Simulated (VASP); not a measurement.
# Sn: free atom by spin multiplicity

Sn, atom in box, 1 atom in the cell. RPBE, fixed spin multiplicity; PAW potentials Sn_d (PBE set).

Vacuum (Å): 15.

## Input

INCAR.step1:
```
SYSTEM = Sn
  PREC = Accurate
  ENCUT = 700
  EDIFF = 1E-5
  NELM = 70
  ALGO = All
  ISMEAR = 0
  SIGMA = 0.002
  LREAL = .FALSE.
  LASPH = .TRUE.
  LMAXMIX = 4
  LORBIT = 11
  LWAVE = .FALSE.
  LCHARG = .FALSE.
  GGA = RP
  ISYM = 0
  ISPIN = 2
  NBANDS = 17
  NUPDOWN = 0
  MAGMOM = 0
```

INCAR.step2, as INCAR.step1 but for:
```
- NUPDOWN = 0
- MAGMOM = 0
+ NUPDOWN = 2
+ MAGMOM = 2
```

INCAR.step3 changes the same tags again: MAGMOM = 4; NUPDOWN = 4.

KPOINTS:
```
k-points
0
Gamma
  1 1 1
```

POSCAR:
```
Sn
1.0
   15.0000000000      0.0000000000      0.0000000000
    0.0000000000     15.3000000000      0.0000000000
    0.0000000000      0.0000000000     15.6000000000
Sn
1
Direct
    0.5000000000      0.5000000000      0.5000000000
```

Commands (each step's output is kept before the next begins):
```
cat potpaw_PBE.64/Sn_d/POTCAR > POTCAR
cp INCAR.step1 INCAR
mpirun -np 4 vasp_gam > vasp.out
rm WAVECAR CHG
cp INCAR.step2 INCAR
mpirun -np 4 vasp_gam > vasp.out
rm WAVECAR CHG
cp INCAR.step3 INCAR
mpirun -np 4 vasp_gam > vasp.out
```

## Result

- Unpaired electrons plus one, at the lowest energy: 3
- Energy of the lowest multiplicity (eV, against VASP's reference atom): -0.74

Energy by multiplicity:

| Unpaired electrons plus one | Energy (eV) | Whole occupations |
|---|---|---|
| 1 | 0.251 | yes |
| 3 | 0.000 | yes |
| 5 | 5.027 | yes |

Limits: A fixed number of unpaired electrons doesn't make a pure spin state.

VASP 6.6.1 took 432 s on 4 cores (AMD EPYC 9R45 (Zen 5)), a shared host.
